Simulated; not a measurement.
# Structure relaxation of K3ScMo3

The calculation used DFT PBE, scalar-relativistic, plane waves, PAW. Cutoff 420 eV, Γ-centred k mesh, Gaussian smearing, no spin polarisation in the final step.

K3ScMo3 was placed on the sites of a reported Ca3PCl3 cell (Pm-3m, No. 221), with Sc in place of P, K in place of Ca, Mo in place of Cl, at a guessed volume.

```xyz
7
Lattice="5.6780 0.0000 0.0000 0.0000 5.6780 0.0000 0.0000 0.0000 5.6780" Properties=species:S:1:pos:R:3 pbc="T T T"
K     2.8390    0.0000    0.0000
K     0.0000    2.8390    0.0000
K     0.0000    0.0000    2.8390
Sc    0.0000    0.0000    0.0000
Mo    0.0000    2.8390    2.8390
Mo    2.8390    0.0000    2.8390
Mo    2.8390    2.8390    0.0000
```

Cell and atoms relax at zero pressure; the relaxation can't lower the symmetry of the start.

Energies over the elements count from the elements' standard structures at the same level, with no empirical corrections.

Task: Describe the relaxed structure.

Result: It keeps Pm-3m (No. 221). Conventional cell: a = 5.729 Å. Around K lie 2 Sc at 2.86 Å and 4 Mo at 2.86 Å; around Sc lie 6 K at 2.86 Å; Mo is coordinated by 4 K at 2.86 Å.

```
K Sc Mo
1.0
     5.72864    0.00000    0.00000
     0.00000    5.72864    0.00000
     0.00000    0.00000    5.72864
K Sc Mo
3 1 3
Direct
  0.50000 0.00000 0.00000
  0.00000 0.50000 0.00000
  0.00000 0.00000 0.50000
  0.00000 0.00000 0.00000
  0.00000 0.50000 0.50000
  0.50000 0.00000 0.50000
  0.50000 0.50000 0.00000
```

Task: What are its volume, energy, density and gap?

Result: The volume per atom is 26.86 Å³, the density is 3.98 g/cm³ and the energy over the elements is 3.40 eV/atom. The gap on the 8×8×8 mesh is 0 eV (a metal).

The final run used a 8×8×8 mesh on its 7-atom cell and 0.10 eV smearing. The k mesh leaves about 4 meV/atom of noise in metals. Symmetry constrained the relaxation, so the result can be a saddle point.

Cost: 2 runs of about 0.74 core-minutes in all, on Oxide Virtual Turin-like Processor (Zen 5) (shared hosts).